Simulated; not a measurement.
## Energy against total moment in CrSi$_{2}$O$_{6}$

CrSi$_{2}$O$_{6}$ is taken as a cell of a measured crystal with one cation replaced (not relaxed), 9 atoms in the cell. One Si of COD entry 1536409 is replaced by Cr, with no charge compensation. All atoms are displaced slightly at random. Forces or pressure are large, so the cell is far from its computed equilibrium.

```
O Si Cr
1.0
     4.54040    0.00000    0.00000
    -2.27020    3.93210    0.00000
     0.00000    0.00000    5.17610
O Si Cr
6 2 1
Direct
  0.39834 0.30226 0.76751
  0.67971 0.08349 0.43083
  0.91305 0.59754 0.10304
  0.31713 0.39958 0.21691
  0.06691 0.66718 0.56024
  0.60877 0.91926 0.90158
  0.42660 0.00125 0.66151
  0.99848 0.44298 0.34494
  0.56191 0.56668 0.99120
```

Site labels below count the atoms in this order, from 1.

All numbers below come from DFT, PBE, PAW, plane waves, scalar-relativistic.

```json
{"Plane-wave cutoff": "420 eV", "k-point mesh": "3×3×3 (Γ-centred)", "Occupations": "Fermi–Dirac smearing, 0.05 eV", "Valence electrons": "58"}
```

The total moment includes the space between the atomic spheres.

A semilocal functional without U tends to delocalise d and f electrons, and can give a metal where the real compound is an insulator.

For a metal this mesh leaves errors of several meV/atom.

The total moment of the cell is held fixed (separate Fermi levels for the two spins), shared at the start among the Cr atoms with one sign; no search for lower states follows. F is the free energy per cell, and F(lowest) that of the lowest run, the runs with a free moment included. A row is the solution that its start led to, not a proven minimum at that M. The run at M = 0 starts without moments and gives the spin-unpolarised solution. The cell holds one magnetic atom, so only parallel order fits; orders in a larger cell may lie lower. The program warns that the SCF threshold is loose for stress, so pressures can be off by 0.1 GPa or more.

The run at M = 4.00 μB took 4.6 s on 4 threads of Arm Neoverse V2, on a shared host, peak memory 0.4 GiB.

```json
{"fixed M (μB/cell)": "0.00", "F − F(lowest) (meV/cell)": "723", "moments of O1 O3 O4 O6 Cr9 (μB)": "0.00 0.00 0.00 0.00 0.00", "pressure (GPa)": "59.1"}
{"fixed M (μB/cell)": "2.00", "F − F(lowest) (meV/cell)": "0", "moments of O1 O3 O4 O6 Cr9 (μB)": "0.03 0.04 0.05 0.04 1.17", "pressure (GPa)": "59.9"}
{"fixed M (μB/cell)": "4.00", "F − F(lowest) (meV/cell)": "6087", "moments of O1 O3 O4 O6 Cr9 (μB)": "0.13 0.28 0.20 0.21 1.61", "pressure (GPa)": "72.9"}
{"fixed M (μB/cell)": "6.00", "F − F(lowest) (meV/cell)": "13525", "moments of O1 O3 O4 O6 Cr9 (μB)": "0.28 0.44 0.37 0.40 1.92", "pressure (GPa)": "85.9"}
```

The lowest fixed-moment run is the one at M = 2.00 μB (0 meV). With the constraint released: “usual moment scaled by 0.1, free total moment [Cr9 0.30 μB]” ends at 2.00 μB, 0 meV; “usual moment, free total moment [Cr9 3.00 μB]” ends at 2.00 μB, 0 meV.
